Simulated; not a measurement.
# GePd (Pm-3m): a series of runs, part 2 of 2

The steps go on from the part before.

### Step 3. Relaxation of cell and atoms, r2SCAN+D3(BJ)

input.yaml

```yaml
crystal:
  lattice:
    - [3.17167, 0.0, 0.0]
    - [0.0, 3.17167, 0.0]
    - [0.0, 0.0, 3.17167]
  atoms:
    - { symbol: Ge, position: [0.0, 0.0, 0.0] }
    - { symbol: Pd, position: [0.5, 0.5, 0.5] }
hamiltonian:
  xc: r2scan
  pseudopotentials: { kind: paw }
  dispersion: d3bj
kpoints:
  mp_grid: { grid: [8, 8, 8] }
scf:
  occupations: { method: fermi_dirac, width: 0.05 }
output:
  forces: true
  stress: true
  eigenvalues: true
relax:
  f_tol: 0.01
  max_steps: 40
  cell: { stress_tol: 0.05 }
```

Potentials or basis: built-in PAW.

Command:

```bash
> dft run input.yaml --threads 2 --pin off --max-ram 5632MiB --backend cpu --events-out ev --progress --plain --runs-dir out
```

The log of the run:

```text
Warning: the engine holds no damping parameters fitted to this dispersion correction and functional, so the run takes those fitted to r2scan beside the three-body term, which d3bj leaves out (hamiltonian.dispersion, under Limitations)
Warning: RAYON_NUM_THREADS=2 ignored (pool sized by the plan → 2); use --threads N
Engine: dft, aarch64-unknown-linux-gnu
Pseudopotentials: kind: paw
Pseudopotential: Ge, paw, valence charge 14, recommended cutoff 500 eV (meta_gga), Ge.paw
Pseudopotential: Pd, paw, valence charge 18, recommended cutoff 500 eV (meta_gga), Pd.paw
Functional definition: r2SCAN
  parameter k0 = 0.174
  parameter k1 = 0.065
  parameter a1 = 4.9479
  exchange = r2scan_x(k0 = k0, k1 = k1, a1 = a1)
  correlation = r2scan_c
Crystal: 2 atoms, lattice volume = 31.905 Å³
Basis set: ecut = 500 eV, 799 PW (Γ), exchange–correlation on 96×96×96 points (64 copies of the dense FFT grid, shifted against one another)
Bands: 20, of which v1, the nominal top of the filled ones, is band 16 counted from 1 (15 counted from 0)
Symmetry: 48 space group operations
Space group: Pm-3m (ITA 221), of the structure as read, at distance tolerance 3.2e-5 Å
k-points: 35 of 512
Non-local potential: Ge, projectors of the file, l = 0: 2, l = 1: 2, l = 2: 3, l = 3: 1
Non-local potential: Pd, projectors of the file, l = 0: 2, l = 1: 2, l = 2: 2, l = 3: 1
PAW form: soft (Blöchl's): semilocal exchange-correlation on the pseudo side does not see the compensation charge
PAW frozen core: Ge, regenerated for the run's functional (the file was generated under x = pbe(κ = 0.804, μ = 0.2195149727645171), c = pbe(β = 0.06672455060314922))
PAW frozen core: Pd, regenerated for the run's functional (the file was generated under x = pbe(κ = 0.804, μ = 0.2195149727645171), c = pbe(β = 0.06672455060314922))
PAW one-centre angular grid: Ge, 590 points (default); XC on 160 Gauss nodes
PAW one-centre angular grid: Pd, 590 points (default); XC on 160 Gauss nodes
Initial density: superposition of atomic densities (neutral atoms: chi_scale 0, normalization atom), corrected by the library's trained network
Initial wavefunctions: pseudopotential atomic-orbital guess
Functional: x = r2scan, c = r2scan; τ floored in thin density (d = 2e-4 eV/Å³)
SCF iter   1: F=—  HF=-11289.430449 eV  |F-HF|=—  |Δ(HF+E_count)|=         —  Δρ=1.17e-2  dr2=2.30e-2  dr2_τ=6.84e-3  ethr=1.77e-3  ⟨swp⟩=5.4  Hψ=3015  notcnv=0
preconditioner: auto → none  [insulator: Δε(μ)=0.220 eV  Ē_g=18.681 eV  σ=0.050 eV  W_gap=0.67  n_scr=6 (ndim 8)  ℏωp=32.2 eV  f_vac=0.000  D(μ)=0.69/eV (n_scr^D=6)  ε∞_Penn≈4.0]
SCF iter   2: F=—  HF=-11289.444154 eV  |F-HF|=—  |Δ(HF+E_count)|=   1.37e-2  Δρ=8.01e-3  dr2=1.53e-2  dr2_τ=1.25e-3  ethr=7.19e-5  ⟨swp⟩=2.0  Hψ=1538  notcnv=0  defer=2
SCF iter   3: F=—  HF=-11289.441658 eV  |F-HF|=—  |Δ(HF+E_count)|=   2.50e-3  Δρ=3.70e-3  dr2=2.81e-3  dr2_τ=3.06e-4  ethr=4.79e-5  ⟨swp⟩=2.0  Hψ=1025  notcnv=0  defer=2
SCF iter   4: F=—  HF=-11289.441375 eV  |F-HF|=—  |Δ(HF+E_count)|=   2.84e-4  Δρ=1.60e-3  dr2=2.65e-4  dr2_τ=2.28e-5  ethr=8.78e-6  ⟨swp⟩=1.5  Hψ=735  notcnv=0  defer=2
SCF iter   5: F=—  HF=-11289.441420 eV  |F-HF|=—  |Δ(HF+E_count)|=   4.50e-5  Δρ=3.58e-4  dr2=1.61e-5  dr2_τ=1.94e-6  ethr=8.28e-7  ⟨swp⟩=2.7  Hψ=1217  notcnv=0  defer=2
SCF iter   6: F=—  HF=-11289.441429 eV  |F-HF|=—  |Δ(HF+E_count)|=   9.50e-6  Δρ=5.46e-5  dr2=4.58e-7  dr2_τ=6.94e-8  ethr=5.04e-8  ⟨swp⟩=2.0  Hψ=940  notcnv=0  defer=2
SCF iter   7: F=-11289.441429 eV  HF=-11289.441429 eV  |F-HF|=2.83e-8  |Δ(HF+E_count)|=   1.17e-7  Δρ=1.67e-5  dr2=3.25e-8  dr2_τ=1.35e-9  ethr=3.13e-10  ⟨swp⟩=5.1  Hψ=2990  notcnv=0
[... 44 lines left out ...]
Initial wavefunctions: pseudopotential atomic-orbital guess (no wavefunctions were taken with the density)
iter 1 solved again at ethr=1.26e-8 eV; its pass at ethr=3.10e-3 eV (dr2=4.03e-6 eV) is discarded
SCF iter   1: F=—  HF=-11289.468816 eV  |F-HF|=—  |Δ(HF+E_count)|=         —  Δρ=1.74e-4  dr2=1.23e-6  dr2_τ=8.64e-6  ethr=1.26e-8  ⟨swp⟩=3.6  Hψ=4827  notcnv=0
preconditioner: auto → none  [insulator: Δε(μ)=0.192 eV  Ē_g=18.889 eV  σ=0.050 eV  W_gap=0.71  n_scr=6 (ndim 8)  ℏωp=32.9 eV  f_vac=0.000  D(μ)=0.77/eV (n_scr^D=6)  ε∞_Penn≈4.0]
SCF iter   2: F=—  HF=-11289.468817 eV  |F-HF|=—  |Δ(HF+E_count)|=   9.51e-7  Δρ=8.61e-5  dr2=3.45e-7  dr2_τ=3.30e-7  ethr=3.84e-9  ⟨swp⟩=2.0  Hψ=1174  notcnv=0
SCF iter   3: F=—  HF=-11289.468817 eV  |F-HF|=—  |Δ(HF+E_count)|=   5.23e-7  Δρ=2.35e-5  dr2=1.79e-7  dr2_τ=1.55e-8  ethr=1.08e-9  ⟨swp⟩=2.9  Hψ=1213  notcnv=0
SCF iter   4: F=—  HF=-11289.468817 eV  |F-HF|=—  |Δ(HF+E_count)|=   3.54e-8  Δρ=1.02e-5  dr2=2.53e-8  dr2_τ=4.88e-9  ethr=5.59e-10  ⟨swp⟩=2.8  Hψ=1230  notcnv=0
SCF iter   5: F=—  HF=-11289.468817 eV  |F-HF|=—  |Δ(HF+E_count)|=   2.00e-9  Δρ=3.08e-6  dr2=5.79e-10  dr2_τ=6.49e-10  ethr=7.90e-11  ⟨swp⟩=2.0  Hψ=861  notcnv=0
SCF iter   6: F=—  HF=-11289.468817 eV  |F-HF|=—  |Δ(HF+E_count)|=   1.33e-9  Δρ=5.50e-7  dr2=2.17e-11  dr2_τ=2.06e-11  ethr=1.81e-12  ⟨swp⟩=2.0  Hψ=1257  notcnv=0
SCF iter   7: F=-11289.468817 eV  HF=-11289.468817 eV  |F-HF|=1.82e-12  |Δ(HF+E_count)|=  6.18e-11  Δρ=5.69e-8  dr2=3.39e-13  dr2_τ=8.41e-14  ethr=1.00e-12  ⟨swp⟩=5.0  Hψ=2754  notcnv=0
SCF 5 converged in 7 iterations: F = -11289.468817 eV  dr2 = 3.39e-13
relax step   5: F+E_penalty+E_count = -11289.46881706 eV  Δ(F+E_penalty+E_count) = +1.463e-3 eV  max|allowed force component| = 1.361e-29 eV/Å  Δτ_max = 0.0000 Å  P = -0.044 GPa  Ω = 30.504 Å³  stress off target by 4.44e-2 GPa  SCF on the basis re-selected at this cell (its energy is not comparable with the rows above)  (7 SCF iters)
basis re-selected at this cell: Δ(F+E_penalty+E_count) = +1.463e-3 eV, ΔP = -0.030 GPa vs the last step (what re-selecting the basis moved, of the pressure what is left beyond the Pulay correction that the steps carried, after the strain that the cell walked since its last selection, with what the two solves' SCF thresholds leave and, on support functions, any second-order correction that the steps lacked; it is no measure of the basis error at this ecutwfc). This SCF's stress stands 4.44e-2 GPa from its target on what of the cell is left free (relax.cell.stress_tol is 5.00e-2 GPa) and its largest allowed force component is 1.36e-29 eV/Å (relax.f_tol is 1.00e-2 eV/Å): within both
SCF converged after 7 iterations
Free energy (F): -11289.468817 eV
Harris-Foulkes:  -11289.468817 eV  (|F-HF|=1.82e-12)
Internal energy: -11289.462195 eV  (E = F + TS)
E sigma→0 (E₀):  -11289.465506 eV
Entropy (-TS):   -0.006622 eV (-3.311 meV/atom)
Fermi energy:    17.191077 eV
--- Per-component energies (eV) ---
  E_band       = -256.886567
  E_kinetic    = 628.007185
  E_local      = -3801.489638  (includes V_loc(G=0)·N_el)
  E_nonlocal   = 636.551711
  E_hartree    = 1615.955926
  E_xc         = -230.224784
  E_vxc        = -302.296403  (∫ρ·V_xc dr)
  E_paw        = -5805.133417  (= ΣΔE_a)
  E_vpaw       = -670.947199  (= ΣTr[D̂ρ^β])
  E_aug_tail   = 0.000124  (compensation charges beyond the density's cutoff)
  E_vtau       = 21.375812  (kinetic-family band-sum trace: ∫τ·v_τ [+ j·A + Jᵃ·Aᵃ] dr)
  E_ewald      = -4331.084965
  E_disp       = -0.506485  (pairwise vdW)
  E_core_change = -1.537852  (= ΣΔE_core)
  E_smearing   = -0.006622  (= −TS)
  E_closure    = 0.000000  (closes the sum)
  Σ components = -11289.468817   (vs F -11289.468817, Δ=0.00e0)
--- Forces (eV/Å), atoms counted from 1 ---
  atom   1  Ge     0.00000000    -0.00000000    -0.00000000
  atom   2  Pd     0.00000000    -0.00000000     0.00000000
  max |Σ_I F_I| component: 2.75e-29 eV/Å
--- Stress (GPa, compression-positive) ---
       -0.044386       0.000000      -0.000000
        0.000000      -0.044386      -0.000000
       -0.000000      -0.000000      -0.044386
  P = ⅓ Tr σ = -0.0444 GPa (-0.444 kbar)
--- Band table (eV; the first three rows and the last of 35) ---
  k-point 0: bands = ["-70.1538", "-35.0525", "-35.0525", "-35.0525", "-8.4375", "-8.4375", "-8.3745", "-8.3745", "-8.3745", "4.1231", "12.3669", "12.3669", "14.4833", "14.4833", "14.4833", "19.5058", "19.5058", "19.5058", "24.6524", "27.0279"]
  k-point 1: bands = ["-70.1533", "-35.0612", "-35.0518", "-35.0518", "-8.4367", "-8.4275", "-8.3771", "-8.3771", "-8.3740", "4.3775", "12.3601", "12.4172", "14.2252", "14.2252", "14.4947", "18.0763", "20.0288", "20.0288", "25.3767", "26.8034"]
  k-point 2: bands = ["-70.1521", "-35.0822", "-35.0501", "-35.0501", "-8.4347", "-8.4034", "-8.3833", "-8.3833", "-8.3727", "5.1166", "11.9564", "12.5427", "13.7170", "13.7170", "14.5222", "16.2886", "21.3248", "21.3248", "25.8893", "26.2602"]
  k-point 34: bands = ["-70.1439", "-35.0993", "-35.0993", "-35.0993", "-8.4149", "-8.4149", "-8.4149", "-8.3288", "-8.3288", "10.7756", "10.7756", "10.7756", "11.9988", "15.3052", "15.3052", "20.4228", "20.4228", "20.4228", "20.5618", "20.5618"]
--- Relaxed structure (4 steps of the walk, 4 accepted, 1 SCFs on fresh bases) ---
  F+E_penalty+E_count = -11289.46881706 eV   max|allowed force component| = 1.361e-29 eV/Å   (the final SCF, on the basis selected at the relaxed cell)
  cell:  # Å, volume = 30.5036 Å³
    - [3.1245228264057765, -2.8888949165808538e-34, 6.419766481290785e-34]
    - [-4.172848212839011e-34, 3.1245228264057765, -1.2839532962581572e-34]
    - [5.135813185032629e-34, -1.2839532962581572e-34, 3.1245228264057765]
  atoms:
    - { symbol: Ge, position: [-9.310844386062362e-34, 5.060241514162895e-34, 3.4516971351173457e-48] }
    - { symbol: Pd, position: [0.5, 0.5, 0.5] }
```

It took 8.8 s on 2 threads of Arm Neoverse V1, shared host; peak memory 0.33 GiB.

What came out:

```yaml
Free_energy: -11289.4688 eV
Relaxed_volume: 15.25 Å³/atom
Relaxed_cell: a = 3.125 Å, b = 3.125 Å, c = 3.125 Å, α = 90.00°, β = 90.00°, γ = 90.00°
Space_group_after_relaxing_to_0.05_Å: Pm-3m (No. 221)
Energy_gained_by_relaxing: 13.7 meV/atom
Ionic_steps: 5
Pressure_after_relaxing: 0.0 GPa
Band_gap_on_the_k_mesh: none (metal or under the smearing width)
```

The path:
```
step  energy change (eV)  largest force (eV/Å)  volume (Å³)
   1              0.0000                0.0000        31.91
   2             -0.0155                0.0000        29.55
   3             -0.0287                0.0000        30.57
   4             -0.0289                0.0000        30.50
   5             -0.0274                0.0000        30.50
```

Final structure:
```cif
data_structure
_symmetry_space_group_name_H-M 'P 1'
_symmetry_Int_Tables_number 1
_cell_length_a 3.1245
_cell_length_b 3.1245
_cell_length_c 3.1245
_cell_angle_alpha 90.000
_cell_angle_beta 90.000
_cell_angle_gamma 90.000
_cell_volume 30.50
loop_
_atom_site_label
_atom_site_type_symbol
_atom_site_fract_x
_atom_site_fract_y
_atom_site_fract_z
_atom_site_occupancy
Ge1 Ge 0.00000 0.00000 0.00000 1
Pd1 Pd 0.50000 0.50000 0.50000 1
```

Levels at points of the mesh, in eV from the Fermi level:
| k point | band 13 | band 14 | band 15 | band 16 | band 17 | band 18 | band 19 | band 20 |
| --- | --- | --- | --- | --- | --- | --- | --- | --- |
| (0.00, 0.00, 0.00) | -2.71 | -2.71 | -2.71 | 2.31 | 2.31 | 2.31 | 7.46 | 9.84 |
| (0.00, 0.00, -0.50) | -4.04 | -4.04 | -2.63 | -1.40 | 6.83 | 6.83 | 8.31 | 9.50 |
| (0.00, -0.50, -0.50) | -4.08 | -3.41 | -3.41 | -1.94 | -0.42 | 2.49 | 5.80 | 12.69 |
| (-0.50, -0.50, -0.50) | -5.19 | -1.89 | -1.89 | 3.23 | 3.23 | 3.23 | 3.37 | 3.37 |

Caveat: the plane-wave basis is chosen anew once the cell has moved, so the energies of steps on either side of that aren't comparable; pairwise dispersion overbinds metals, which lowers pressure and volume; the PAW data sets come from PBE, with cores solved anew for the run's functional, which leaves a small shift of forces and pressure; the dispersion damping was fitted for another functional or another form of the correction.
